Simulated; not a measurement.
Theory: DFT PBE, scalar-relativistic, plane waves, PAW. Settings: cutoff 420 eV, Γ-centred meshes spaced at most about 0.3 Å⁻¹, and about 0.25 Å⁻¹ or finer for metals (2π included), Gaussian smearing. No spin polarisation.

Each guess is relaxed in cell and atoms at zero pressure, on a coarse mesh first where it starts far from rest and then on a converged one. The steps can't lower the symmetry of the start, but it can rise. Energies are static (0 K, no zero-point motion).

Two unrelaxed guesses for MgCdTe3:

A.

```yaml
crystal:
  lattice:
    - [4.89288, 0.00000, 0.00000]
    - [0.00000, 4.89288, 0.00000]
    - [0.00000, 0.00000, 4.89288]
  atoms:
    - { symbol: Mg, position: [0.50000, 0.50000, 0.50000] }
    - { symbol: Cd, position: [0.00000, 0.00000, 0.00000] }
    - { symbol: Te, position: [0.50000, 0.00000, 0.00000] }
    - { symbol: Te, position: [0.00000, 0.50000, 0.00000] }
    - { symbol: Te, position: [0.00000, 0.00000, 0.50000] }
```

B.

```yaml
crystal:
  lattice:
    - [3.69258, 2.13191, 2.93576]
    - [-3.69258, 2.13191, 2.93576]
    - [0.00000, -4.26382, 2.93576]
  atoms:
    - { symbol: Mg, position: [0.50000, 0.50000, 0.50000] }
    - { symbol: Cd, position: [0.00000, 0.00000, 0.00000] }
    - { symbol: Te, position: [0.07803, 0.50000, 0.92197] }
    - { symbol: Te, position: [0.92197, 0.07803, 0.50000] }
    - { symbol: Te, position: [0.50000, 0.92197, 0.07803] }
```

**Question.** Where do they end, and which end is lower?

**Answer.** B ends lower, by 0.65 eV/atom. A: Pm-3m at 23.4 Å³/atom → Pm-3m (cubic perovskite type) at 35.1 Å³/atom; B: R32 at 27.7 Å³/atom → R32 at 35.4 Å³/atom. Counting Te atoms around Cd and Mg (those within 1.25 times the shortest such distance or 1.15 times the sum of covalent radii, 1.27 where that leaves under three; the shortest distance is added where it exceeds 1.18 times the sum of covalent radii), the end of A has Mg 12 from 4.0 Å, Cd 6 and the end of B has Mg 3, Cd 6. End of A. Conventional cell: a = 5.601 Å. Around Mg lie 12 Te at 3.96 Å (long against covalent radii, as for large ions); Cd has 6 Te at 2.80 Å; Te is surrounded by 2 Cd at 2.80 Å, 4 Mg at 3.96 Å and 8 Te at 3.96 Å. End of B. Conventional cell: a = 7.928 Å, c = 9.742 Å. Mg is surrounded by 3 Te at 2.76 Å; Cd has 6 Te at 3.05 Å; Te is surrounded by 1 Mg at 2.76 Å, 2 Cd at 3.05 Å and 2 Te at 3.25 Å.

Ends held by symmetry can be saddle points. Spin–orbit coupling, which can matter for Te, is left out.
